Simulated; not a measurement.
**MoS2 under strain — field gradients at the nuclei**

The cell is an entry of the Crystallography Open Database (COD), relaxed with PBE at fixed cell and then changed (z stretched by 3 %, ions relaxed).

```cif
data_structure
_symmetry_space_group_name_H-M 'P 1'
_symmetry_Int_Tables_number 1
_cell_length_a 6.5661
_cell_length_b 6.5661
_cell_length_c 6.5661
_cell_angle_alpha 27.874
_cell_angle_beta 27.874
_cell_angle_gamma 27.874
_cell_volume 54.65
loop_
_atom_site_label
_atom_site_type_symbol
_atom_site_fract_x
_atom_site_fract_y
_atom_site_fract_z
_atom_site_occupancy
Mo1 Mo 0.00000 0.00000 0.00000 1
S2 S 0.25062 0.25062 0.25062 1
S3 S 0.41608 0.41608 0.41608 1
```

Atom numbers follow the list; atoms alike are taken as one site, whose name carries the number of the first.

Computed with an electronic-structure code: DFT, PBE, plane waves and PAW, scalar-relativistic, collinear spin, 420 eV cutoff, Γ-centred 16×16×16 k-points, Fermi–Dirac smearing 0.02 eV. Start moments as typed (μB): 2 on each Mo, none on the rest.

Conventions: |V_zz| ≥ |V_yy| ≥ |V_xx|, η = (V_xx − V_yy)/V_zz, C_Q = eQV_zz/h.

Mo-97: I = 5/2, Q = 255.0 mb; ³³S: I = 3/2, Q = -69.40 mb. Quadrupole moments are those of Pyykkö's year-2017 table.

| site | atoms (order as listed) | first shell | V_zz (10²¹ V/m²) | η | C_Q (MHz) |
| --- | --- | --- | --- | --- | --- |
| Mo | 1 | 6 S at 2.41 Å | -7.36 | 0.00 | -45.4 |
| S2 | 2 | 3 Mo at 2.41 Å | -5.39 | 0.00 | 9.04 |
| S3 | 3 | 3 Mo at 2.41 Å | -5.28 | 0.00 | 8.86 |

An axis of threefold or higher order runs through Mo, S2 and S3, so V_zz lies along it and η is zero.

Without spin–orbit coupling (the program notes it for Mo) the gradients can shift by some per cent, and by up to a factor of two, as the program warns. The start moments die out, and the run ends without spin.

The relaxation (4 steps) took 4.4 min of wall time (4.3 min of CPU time) and 1.3 GiB at its peak, on 1 thread of Intel Xeon Platinum 8488C (Sapphire Rapids) (x86_64; 16 cores open to the job, memory cap 3.0 GiB, no GPU), a shared host with a load of 0.3 a core.
